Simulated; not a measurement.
## Cost of a DFT run on Ta3N5

```yaml
crystal:
  lattice:
    - [1.9431, -5.1059, 0.0]
    - [1.9431, 5.1059, 0.0]
    - [0.0, 0.0, 10.2624]
  atoms:
    - { symbol: Ta, position: [0.801666656, 0.198333344, 0.75] }
    - { symbol: Ta, position: [0.198333344, 0.801666656, 0.25] }
    - { symbol: Ta, position: [0.8662592715, 0.1337407285, 0.0596729627] }
    - { symbol: Ta, position: [0.1337407285, 0.8662592715, 0.5596729627] }
    - { symbol: Ta, position: [0.1337407285, 0.8662592715, 0.9403270373] }
    - { symbol: Ta, position: [0.8662592715, 0.1337407285, 0.4403270373] }
    - { symbol: "N", position: [0.2363285841, 0.7636714159, 0.75] }
    - { symbol: "N", position: [0.7636714159, 0.2363285841, 0.25] }
    - { symbol: "N", position: [0.9530199981, 0.0469800019, 0.6200413422] }
    - { symbol: "N", position: [0.0469800019, 0.9530199981, 0.1200413422] }
    - { symbol: "N", position: [0.0469800019, 0.9530199981, 0.3799586578] }
    - { symbol: "N", position: [0.9530199981, 0.0469800019, 0.8799586578] }
    - { symbol: "N", position: [0.6905137286, 0.3094862714, 0.5733712427] }
    - { symbol: "N", position: [0.3094862714, 0.6905137286, 0.0733712427] }
    - { symbol: "N", position: [0.3094862714, 0.6905137286, 0.4266287573] }
    - { symbol: "N", position: [0.6905137286, 0.3094862714, 0.9266287573] }
kpoints:
  mp_grid: { grid: [8, 8, 3] }
scf:
  occupations: { method: fermi_dirac, width: 0.02 }
hamiltonian:
  xc: r2scan
  pseudopotentials: { kind: paw, frozen_core: stored }
output:
  forces: true
  stress: true
  populations: true
  efg: { quadrupole_moments_barn: { Ta: 3.17, "N": 0.02044 } }
```

```sh
dft run input.yaml --threads 1 --pin off --max-ram 3072MiB --backend cpu --events-out ev --progress --plain --runs-dir out
```

It runs on 1 thread of Intel Xeon Platinum 8259CL CPU @ 2.50GHz (Skylake/Cascade Lake) (x86_64; 8 cores open to the job, memory cap 3.0 GiB, no GPU), a shared host with a load of 0.2 a core.

Task: Estimate the wall time and the peak memory.

Result: About 88 s of wall time (88 s of CPU time) and 1.3 GiB. The run holds 128 valence electrons in 80 bands, about 5109 plane waves a k-point and 42 irreducible k-points, and took 8 SCF iterations. Times on a shared host vary by tens of per cent.
